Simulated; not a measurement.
# NaScSe₂ in the NaFeO2-type structure

The computed numbers are results of PBE, scalar-relativistic (no spin polarisation) in a plane-wave PAW code at 420 eV, Γ-centred 10×10×10 mesh, 0.05 eV Gaussian smearing; PAW files: the program's generated set soft_2.

```
CELL_PARAMETERS angstrom
1.97034 1.13758 6.96171
-1.97034 1.13758 6.96171
0.00000 -2.27516 6.96171
ATOMIC_POSITIONS crystal
Na 0.50000 0.50000 0.50000
Sc 0.00000 0.00000 0.00000
Se 0.26069 0.26069 0.26069
Se 0.73931 0.73931 0.73931
```

The compound is reported in the structure type of the start.

**Question.** Which orbitals make up the states within about 0.6 eV of each band edge?

**Answer.** Valence edge: Se 4p 94 %. Conduction edge: Sc 3d 88 %, Se 4p 8 %. Shares are among the projected shells; the gap is 1.29 eV.

Density of states (tetrahedra, averaged over 0.5 eV; states/eV per cell of 4 atoms; energy in eV from the Fermi level; projections on Löwdin-orthogonalised atomic orbitals, summed over sites):

```csv
E,total,Se 4p,Sc 3d,Na 3s,Sc 4s,Se 4s
-4.60,0.7,0.5,0.1,0.0,0.1,0.0
-4.10,3.1,2.3,0.3,0.1,0.3,0.1
-3.60,3.6,2.9,0.3,0.1,0.1,0.1
-3.10,2.2,1.7,0.3,0.1,0.0,0.0
-2.60,4.7,3.8,0.8,0.0,0.0,0.0
-2.10,5.6,4.6,0.9,0.0,0.0,0.0
-1.60,2.8,2.5,0.2,0.0,0.0,0.0
-1.10,1.1,1.1,0.1,0.0,0.0,0.0
-0.60,0.1,0.1,0.0,0.0,0.0,0.0
-0.10,0.0,0.0,0.0,0.0,0.0,0.0
0.40,0.0,0.0,0.0,0.0,0.0,0.0
0.90,1.5,0.1,1.3,0.0,0.0,0.0
1.40,3.4,0.2,3.0,0.0,0.0,0.0
1.90,5.5,0.4,4.9,0.1,0.0,0.0
2.40,2.8,0.2,2.2,0.2,0.0,0.1
2.90,4.0,0.8,2.6,0.2,0.0,0.2
3.40,2.9,0.6,1.8,0.1,0.0,0.1
3.90,0.4,0.0,0.0,0.2,0.1,0.0
4.40,1.3,0.1,0.1,0.4,0.1,0.1
4.90,2.5,0.2,0.1,0.6,0.2,0.1
```

Formal charges Na⁺, Sc³⁺, Se²⁻ balance and leave closed shells on every ion, so a band insulator is expected, and the gap is 1.29 eV.

Crossing the gap moves an electron from the anion's filled p shell to the metal's empty orbitals, as in polar semiconductors.

Semilocal functionals underestimate band gaps, commonly by a third or more.

Run time: the PBE single point behind this (4 atoms in its input) took 52 s of wall time on 2 threads of Arm Neoverse V2, with a peak memory of 0.96 GiB. The command was `dft run input.yaml --threads 2 --pin off --max-ram 2662MiB --backend cpu --events-out ev --progress --plain --runs-dir out`. The host was shared with other jobs. The program was a development build.
